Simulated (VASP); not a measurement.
Input of a VASP 6.6.1 run:

File INCAR:

```
PREC = Accurate ; ENCUT = 520
EDIFF = 1E-6 ; ISMEAR = 0
SIGMA = 0.03 ; LREAL = Auto
LASPH = T ; NELM = 100
ALGO = Fast ; ISIF = 2
LWAVE = F ; LCHARG = F
GGA = PS ; NBANDS = 86
```

File KPOINTS:

```
regular mesh
0
Gamma
  6 6 2
```

The input POSCAR:

```
GaP
1.0
    3.8461425700      0.0000000000      0.0000000000
   -1.9230712350      3.3308572130      0.0000000000
    0.0000000000      0.0000000000     25.1229012821
Ga P
8 8
Direct
    0.0000000000      0.0000000000      0.0000000000
    0.3333330000      0.6666670000      0.1249999652
    0.6666670000      0.3333330000      0.2499999702
    0.0000000000      0.0000000000      0.3749999353
    0.3333330000      0.6666670000      0.4999999403
    0.0000000000      0.0000000000      0.6249999055
    0.6666670000      0.3333330000      0.7499999105
    0.3333330000      0.6666670000      0.8749998756
    0.0000000000      0.0000000000      0.0937499838
    0.3333330000      0.6666670000      0.2187499888
    0.6666670000      0.3333330000      0.3437499540
    0.0000000000      0.0000000000      0.4687499192
    0.3333330000      0.6666670000      0.5937499241
    0.0000000000      0.0000000000      0.7187498893
    0.6666670000      0.3333330000      0.8437498943
    0.3333330000      0.6666670000      0.9687498595
```

Potentials or basis: VASP PAW PBE potentials, release 64 (Ga_d, P).

Launch:

```console
$ cat potpaw_PBE.64/Ga_d/POTCAR potpaw_PBE.64/P/POTCAR > POTCAR
$ mpirun -np 1 vasp_std > vasp.out
```

Problem. Estimate the largest force.

Solution. 0.085 eV/Å.

Problem. Predict the pressure.

Solution. -0.1 GPa.

Stress tensor (GPa, compression positive):
```
-0.19  0.00  0.00
 0.00 -0.19  0.00
 0.00  0.00  0.02
```

Caveat: the PAW data sets were made with another functional, which shifts forces and pressure a little.

Cost: the PBEsol single point behind this (16 atoms in its input) needed 13 min of wall time on one MPI rank of AMD EPYC 7R13 (Zen 3). The host was shared with other jobs.
